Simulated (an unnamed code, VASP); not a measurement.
## One calculation of MgSi2N2, two programs

```
Mg Si N
1.0
     4.29505    0.00000    0.00000
    -2.14752    3.71962    0.00000
     0.00000    0.00000    4.87654
Mg Si N
1 2 2
Direct
  0.00000 0.00000 0.00000
  0.33333 0.66667 0.50000
  0.66667 0.33333 0.50000
  0.33333 0.66667 0.00000
  0.66667 0.33333 0.00000
```

Alike in both runs: task relaxation of cell and atoms; functional PBE; k mesh 6 × 6 × 4; occupations gaussian, width 0.1 eV; no spin polarisation.

```csv
,VASP,unnamed code
version,VASP 6.6.1,unnamed code
potentials or method,"VASP PAW PBE potentials, release 64 (Mg, Si, N)","scalar-relativistic, plane waves, PAW"
plane-wave cutoff (eV),600,420
valence electrons in the cell,20,28
```

|  | VASP | unnamed code | unnamed code less VASP |
| --- | --- | --- | --- |
| gap on the k mesh at the Fermi level, each at its own relaxed structure (eV) | none | none | - |
| relaxed volume (Å³/atom) | 11.69 | 11.75 | +0.063 |
| relaxed cell length with the largest relative difference (Å) | 4.295 | 4.311 | +0.0166 |
| energy change over the relaxation (meV/atom) | -538 | -536 | +2.1 |

A gap of «none» marks a metal or a gap that the smearing closes. The two sets of potentials don't hold the same shells in valence.

Caveats: the volume moved by over 15 % (VASP).

How long it took:

- unnamed code: 42 s of wall time on 1 thread of an AMD EPYC (Zen 3), started by `dft run input.yaml --threads 1 --pin off --max-ram 2560MiB --backend cpu --events-out ev --progress --plain --runs-dir out`.

Each run was timed once on a shared host, so it is rough. The unnamed code's time covers its whole relaxation, of 12 steps. The unnamed code was a development build.
